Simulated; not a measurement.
LaTe (zincblende structure)

Method: PBE, scalar-relativistic; no spin polarisation; PAW, 420 eV, 6×6×6 k-mesh, Gaussian smearing of 0.05 eV. The datasets are the program's generated set soft_2.

```yaml
crystal:
  lattice:
    - [0.00000, 7.23631, 7.23631]
    - [3.61815, 0.00000, 3.61815]
    - [3.61815, 3.61815, 0.00000]
  atoms:
    - { symbol: La, position: [0.00000, 0.00000, 0.00000] }
    - { symbol: Te, position: [0.12500, 0.25000, 0.25000] }
    - { symbol: La, position: [0.50000, 0.00000, 0.00000] }
    - { symbol: Te, position: [0.62500, 0.25000, 0.25000] }
```

This is a trial structure; measured cells of the compound in the Crystallography Open Database are in space group Fm-3m (rock salt).

The cell above (space group F-43m at a tolerance of 0.05 Å) comes from a relaxation within its symmetry on a finer mesh. All atoms were then moved at random (spread 0.10 Å) and the cell was relaxed without symmetry.

Does the structure survive?

Nothing lower is found: the energy ends within 0.1 meV/atom of the undisturbed cell, though at a tolerance of 0.05 Å the end reads as Cm, so the landscape is flat or the relaxation stopped short. The test covers only distortions that fit this cell.

step (a selection, trial steps included), E − E(end) (meV/atom) and a bar:
```
        1       64.9 ##############################
        2       15.0 #######
        3        0.3 
        4        0.0 
        5        0.0
```

These numbers lack spin–orbit coupling. The k-mesh is coarse, so small energy differences aren't converged.

Wall time of the runs with 4 atoms in the input, where recorded: PBE single point, 11 s; PBE cell relaxation, 3.6 min. They ran on 2 threads of Arm Neoverse V2. Launch command: `dft run input.yaml --threads 2 --pin off --max-ram 2662MiB --backend cpu --events-out ev --progress --plain --runs-dir out`. The times give a sense of scale, and aren't a controlled comparison. The hosts were shared, so the times are rough. The program was a development build.
